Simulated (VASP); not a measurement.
Write the native input for VASP 6.6.1 that does the following.

| Property | Result |
| --- | --- |
| Task | band structure |
| Functional | PBE |
| Potentials or basis | VASP PAW PBE potentials, release 64 (Ga_d, N) |
| Cutoff | 520 eV |
| k mesh | 8 × 5 × 4 |
| Occupations | gaussian, width 0.02 eV |
| Spin | non-collinear spin, zero start, spin-orbit coupling |
| Starting moments | [[0.0, 0.0, 0.0], [0.0, 0.0, 0.0], [0.0, 0.0, 0.0], [0.0, 0.0, 0.0], [0.0, 0.0, 0.0], [0.0, 0.0, 0.0], [0.0, 0.0, 0.0], [0.0, 0.0, 0.0]] μB |
| Further INCAR settings | ALGO = Normal; EDIFF = 1e-06 |

The system is GaN.

```
Ga N
1.0
     3.08658    0.00000    0.00000
     0.00000    5.00026    0.00000
     0.00000    0.00000    5.73404
Ga N
4 4
Direct
  0.00000 0.00331 0.33553
  0.50000 0.00331 0.83553
  0.50000 0.50331 0.16447
  0.00000 0.50331 0.66447
  0.00000 0.61869 0.34005
  0.50000 0.61869 0.84005
  0.50000 0.11869 0.15995
  0.00000 0.11869 0.65995
```

The cell was built by a generator and isn't the measured one.

The input as run:

POSCAR

```
GaN                                     
1.0
    3.0865822896      0.0000000000      0.0000000000
    0.0000000000      5.0002633091      0.0000000000
    0.0000000000      0.0000000000      5.7340422809
  Ga              N             
     4     4
Direct
     0.0000000000000000    0.0033130795690278    0.3355251195949928
     0.5000000000000000    0.0033130795690278    0.8355251195949926
     0.5000000000000000    0.5033130795690278    0.1644748804050073
     0.0000000000000000    0.5033130795690278    0.6644748804050074
     0.0000000000000000    0.6186869204309721    0.3400475256291763
     0.5000000000000000    0.6186869204309721    0.8400475256291764
     0.5000000000000000    0.1186869204309721    0.1599524743708238
     0.0000000000000000    0.1186869204309721    0.6599524743708236
```

INCAR.step1

```
ALGO     = Normal         # electronic algorithm
EDIFF    = 1E-6           # SCF threshold, eV
ENCUT    = 520            # plane-wave cutoff, eV
GGA      = PE             # functional
GGA_COMPAT= False        
ISIF     = 2              # what is computed and relaxed
ISMEAR   = 0              # smearing method
KPAR     = 8            
LASPH    = True           # aspherical terms in the spheres
LCHARG   = True           # write CHGCAR
LNONCOLLINEAR= True           # non-collinear magnetism
LORBIT   = 11             # projections on sites
LREAL    = False          # projectors in reciprocal space
LSORBIT  = True           # spin-orbit coupling
LWAVE    = False          # write WAVECAR
MAGMOM   = 0 0 0 0 0 0 0 0 0 0 0 0 0 0 0 0 0 0 0 0 0 0 0 0 # initial moments
NELM     = 60             # most SCF steps
PREC     = Accurate       # precision mode
SIGMA    = 0.02           # smearing width, eV
```

KPOINTS.step1

```
k-points
0
Gamma
  8 5 4
```

INCAR.step2

```
ALGO     = Normal         # electronic algorithm
EDIFF    = 1E-6           # SCF threshold, eV
ENCUT    = 520            # plane-wave cutoff, eV
GGA      = PE             # functional
GGA_COMPAT= False        
ICHARG   = 11             # starting density
ISIF     = 2              # what is computed and relaxed
ISMEAR   = 0              # smearing method
KPAR     = 8            
LASPH    = True           # aspherical terms in the spheres
LCHARG   = False          # write CHGCAR
LNONCOLLINEAR= True           # non-collinear magnetism
LORBIT   = 11             # projections on sites
LREAL    = False          # projectors in reciprocal space
LSORBIT  = True           # spin-orbit coupling
LWAVE    = False          # write WAVECAR
MAGMOM   = 0 0 0 0 0 0 0 0 0 0 0 0 0 0 0 0 0 0 0 0 0 0 0 0 # initial moments
NELM     = 60             # most SCF steps
PREC     = Accurate       # precision mode
SIGMA    = 0.05           # smearing width, eV
```

KPOINTS.step2

```
path GXSYGZURTZ,YT,UX,SR
15
line-mode
reciprocal
 0.0000000000  0.0000000000  0.0000000000  G
 0.5000000000  0.0000000000  0.0000000000  X

 0.5000000000  0.0000000000  0.0000000000  X
 0.5000000000  0.5000000000  0.0000000000  S

 0.5000000000  0.5000000000  0.0000000000  S
 0.0000000000  0.5000000000  0.0000000000  Y

 0.0000000000  0.5000000000  0.0000000000  Y
 0.0000000000  0.0000000000  0.0000000000  G

 0.0000000000  0.0000000000  0.0000000000  G
 0.0000000000  0.0000000000  0.5000000000  Z

 0.0000000000  0.0000000000  0.5000000000  Z
 0.5000000000  0.0000000000  0.5000000000  U

 0.5000000000  0.0000000000  0.5000000000  U
 0.5000000000  0.5000000000  0.5000000000  R

 0.5000000000  0.5000000000  0.5000000000  R
 0.0000000000  0.5000000000  0.5000000000  T

 0.0000000000  0.5000000000  0.5000000000  T
 0.0000000000  0.0000000000  0.5000000000  Z

 0.0000000000  0.5000000000  0.0000000000  Y
 0.0000000000  0.5000000000  0.5000000000  T

 0.5000000000  0.0000000000  0.5000000000  U
 0.5000000000  0.0000000000  0.0000000000  X

 0.5000000000  0.5000000000  0.0000000000  S
 0.5000000000  0.5000000000  0.5000000000  R
```

Potentials or basis: VASP PAW PBE potentials, release 64 (Ga_d, N).

Run with:

```bash
$ cat potpaw_PBE.64/Ga_d/POTCAR potpaw_PBE.64/N/POTCAR > POTCAR
$ cp INCAR.step1 INCAR
$ cp KPOINTS.step1 KPOINTS
$ mpirun -np 8 vasp_ncl > vasp.out
$ cp INCAR.step2 INCAR
$ cp KPOINTS.step2 KPOINTS
$ mpirun -np 8 vasp_ncl > vasp.out
```

It gave:

```yaml
Net_moment: 0.00 μB per cell
```

Caveat: the log is that of the step along the path at fixed density, whose energy, stress, charges and moments have no meaning.

It took 4.7 min on 8 MPI ranks on AMD EPYC 9R45 96-Core Processor (Zen 5), with other jobs on the host, peak memory 1.6 GiB a rank.
